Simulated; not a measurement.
Elements on the sites of an ideal fcc lattice, at a guessed lattice constant:

```yaml
crystal:
  lattice:
    - [-3.91921, 3.91921, -3.91921]
    - [3.91921, 3.91921, 3.91921]
    - [3.91921, -3.91921, -3.91921]
  atoms:
    - { symbol: Ir, position: [0.00000, 0.25000, 0.75000] }
    - { symbol: Ir, position: [0.75000, 0.50000, 0.75000] }
    - { symbol: Ir, position: [0.50000, 0.75000, 0.75000] }
    - { symbol: Ir, position: [0.00000, 0.50000, 0.50000] }
    - { symbol: Ir, position: [0.00000, 0.00000, 0.00000] }
    - { symbol: Ir, position: [0.25000, 0.50000, 0.25000] }
    - { symbol: Ir, position: [0.75000, 0.25000, 0.00000] }
    - { symbol: Ir, position: [0.25000, 0.75000, 0.00000] }
    - { symbol: Pt, position: [0.25000, 0.00000, 0.75000] }
    - { symbol: Pt, position: [0.50000, 0.00000, 0.50000] }
    - { symbol: Pt, position: [0.25000, 0.25000, 0.50000] }
    - { symbol: Pt, position: [0.75000, 0.00000, 0.25000] }
    - { symbol: Pt, position: [0.50000, 0.25000, 0.25000] }
    - { symbol: Pt, position: [0.75000, 0.75000, 0.50000] }
    - { symbol: Pt, position: [0.00000, 0.75000, 0.25000] }
    - { symbol: Pt, position: [0.50000, 0.50000, 0.00000] }
```

Cell and atoms were relaxed without symmetry on coarser meshes and computed once more. The calculation used DFT PBEsol, scalar-relativistic, plane waves, PAW.

Settings: cutoff 420 eV, Γ-centred mesh 6×6×6 on the computed 16-atom cell, Gaussian smearing of 0.10 eV; no spin polarisation.

The relaxation ran on 3×3×3 k points with a smearing of 0.1 eV, from sites shaken by 0.02 Å.

Task: What does the relaxation give?

Result: A volume of 14.52 Å³/atom and no gap on the mesh. It lies 0.05 eV/atom above the elements' standard states (static lattices, no corrections for gases). The atoms leave their sites by 0.03 Å (root mean square) and 0.06 Å at most, and the cell stretches by up to 0.1 % at fixed volume.

```yaml
crystal:
  lattice:
    - [-3.87119, 3.87228, -3.87749]
    - [3.87469, 3.87139, 3.87311]
    - [3.86963, -3.86789, -3.87155]
  atoms:
    - { symbol: Ir, position: [0.99934, 0.25800, 0.75826] }
    - { symbol: Ir, position: [0.75699, 0.50483, 0.75393] }
    - { symbol: Ir, position: [0.49924, 0.74889, 0.74909] }
    - { symbol: Ir, position: [0.00419, 0.49905, 0.50411] }
    - { symbol: Ir, position: [0.99442, 0.99897, 0.99439] }
    - { symbol: Ir, position: [0.24161, 0.49606, 0.24737] }
    - { symbol: Ir, position: [0.75620, 0.24955, 0.00080] }
    - { symbol: Ir, position: [0.24241, 0.74368, 0.99288] }
    - { symbol: Pt, position: [0.24993, 0.99857, 0.75275] }
    - { symbol: Pt, position: [0.50127, 0.99953, 0.50181] }
    - { symbol: Pt, position: [0.24953, 0.25291, 0.49999] }
    - { symbol: Pt, position: [0.74877, 0.00186, 0.24820] }
    - { symbol: Pt, position: [0.49941, 0.24981, 0.25008] }
    - { symbol: Pt, position: [0.74910, 0.74953, 0.50297] }
    - { symbol: Pt, position: [0.99928, 0.74594, 0.24620] }
    - { symbol: Pt, position: [0.49729, 0.49959, 0.99779] }
```

The final mesh leaves forces up to 0.14 eV/Å and stresses up to 0.3 GPa: the relaxation ran on a coarser mesh, so the cell's shape, its bonds and its energy belong partly to that mesh.

Spin-orbit coupling is left out, which matters for the bands of heavy elements.

Cost: 2 runs of about 9.8 core-minutes in all (earlier runs that led there not counted), on Intel Xeon 6975P-C (Granite Rapids) (shared hosts).